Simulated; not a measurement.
**Cl, settings compared**

input.yaml:

```yaml
crystal:
  lattice:
    - [3.126787, 2.139153, 0.0]
    - [3.126787, -2.139153, 0.0]
    - [0.0, 0.0, -8.17952]
  atoms:
    - { symbol: Cl, position: [0.1361, 0.8639, 0.8895] }
    - { symbol: Cl, position: [0.3639, 0.6361, 0.3895] }
    - { symbol: Cl, position: [0.8639, 0.1361, 0.1105] }
    - { symbol: Cl, position: [0.6361, 0.3639, 0.6105] }
  symmetry: { tolerance: 0.0003 }
kpoints:
  mp_grid: { grid: [5, 5, 3], shift: [0, 0, 0] }
magnetization:
  spin_polarized: false
scf:
  occupations: { method: gaussian, width: 0.0282 }
hamiltonian:
  pseudopotentials: { kind: paw }
  xc: pbesol
basis:
  ecutwfc: 420
output:
  forces: true
  stress: true
  eigenvalues: true
  write_density: true
  write_potential: true
  elf: true
  volumetric_format: npy
```

The command:

```bash
dft run input.yaml --threads 1 --pin off --max-ram 2560MiB --backend cpu --events-out ev --progress --plain --runs-dir out
```

Origin of the cell: a known structure type with other elements, at an estimated volume, so it need not be a known compound.

Output of this run (shortened):

```
SCF iter   1: F=—  HF=-4242.960552 eV  Δρ=3.58e-3  dr2=1.39e-2
SCF iter   2: F=—  HF=-4242.958972 eV  Δρ=1.83e-3  dr2=3.58e-3
SCF iter   3: F=—  HF=-4242.958837 eV  Δρ=2.96e-4  dr2=8.26e-5
SCF iter   4: F=—  HF=-4242.958908 eV  Δρ=8.41e-5  dr2=8.97e-6
SCF iter   5: F=—  HF=-4242.958916 eV  Δρ=2.20e-5  dr2=5.42e-7
SCF iter   6: F=-4242.958917 eV  HF=-4242.958917 eV  Δρ=5.46e-6  dr2=2.52e-8
SCF 1 converged in 6 iterations: F = -4242.958917 eV  dr2 = 2.52e-8
SCF converged after 6 iterations
Free energy (F): -4242.958917 eV
Harris-Foulkes:  -4242.958917 eV  (|F-HF|=7.56e-8)
Internal energy: -4242.958917 eV  (E = F + TS)
E sigma→0 (E₀):  -4242.958917 eV
Fermi energy:    1.542418 eV
--- Per-component energies (eV) ---
  E_band       = -133.815963
  E_kinetic    = 631.745919
  E_local      = -1023.457642  (includes V_loc(G=0)·N_el)
  E_nonlocal   = 116.114034
  E_hartree    = 302.994476
  E_xc         = -417.524028
  E_vxc        = -476.926454  (∫ρ·V_xc dr)
  E_paw        = -2565.291225  (= ΣΔE_a)
  E_vpaw       = 12.718502  (= ΣTr[D̂ρ^β])
  E_aug_tail   = 0.000382  (compensation charges beyond the density's cutoff)
  E_ewald      = -1287.854560
  E_core_change = 0.313728  (= ΣΔE_core)
  E_smearing   = -0.000000  (= −TS)
  Σ components = -4242.958917   (vs F -4242.958917, Δ=0.00e0)
--- Forces (eV/Å), atoms counted from 1 ---
  atom   1  Cl    -0.000000    -0.862246    -1.119552
  atom   2  Cl    -0.000000     0.862246    -1.119552
  atom   3  Cl    -0.000000     0.862246     1.119552
  atom   4  Cl    -0.000000    -0.862246     1.119552
  max |Σ_I F_I| component: 4.44e-16 eV/Å
--- Stress (GPa, compression-positive) ---
        0.563363       0.000000       0.000000
        0.000000      -4.273635       0.000000
        0.000000       0.000000      -8.568716
  P = ⅓ Tr σ = -4.0930 GPa (-40.930 kbar)
```

The same input was run again with these changes:

1. `hamiltonian.xc` pbesol → pbe
2. `scf.algorithm` default → density_mixing
3. `basis.ecutwfc` 420 → "700 eV"
4. `scf.occupations` { method: gaussian, width: 0.0282 } → { method: fixed }; `scf.max_iter` default → 60

| run | end | SCF iterations | P (GPa) | max force component (eV/Å) | moment (μB) | ΔE(σ→0) (meV/atom) |
| --- | --- | --- | --- | --- | --- | --- |
| base | converged | 6 | -4.09 | 1.120 | – | 0 |
| 1 | converged | 6 | -2.23 | 1.051 | – | – |
| 2 | converged | 6 | -4.09 | 1.120 | – | 0.00 |
| 3 | converged | 6 | -4.09 | 1.120 | – | -0.24 |
| 4 | converged | 6 | -4.09 | 1.120 | – | 0.00 |

Energies are compared only where functional, datasets, charge and starting cell are the same.

The base run took 2.4 s on 1 thread of Intel(R) Xeon(R) Platinum 8375C CPU @ 2.90GHz (Ice Lake), with other jobs on the host, peak memory 0.4 GiB, from the program's own first density.
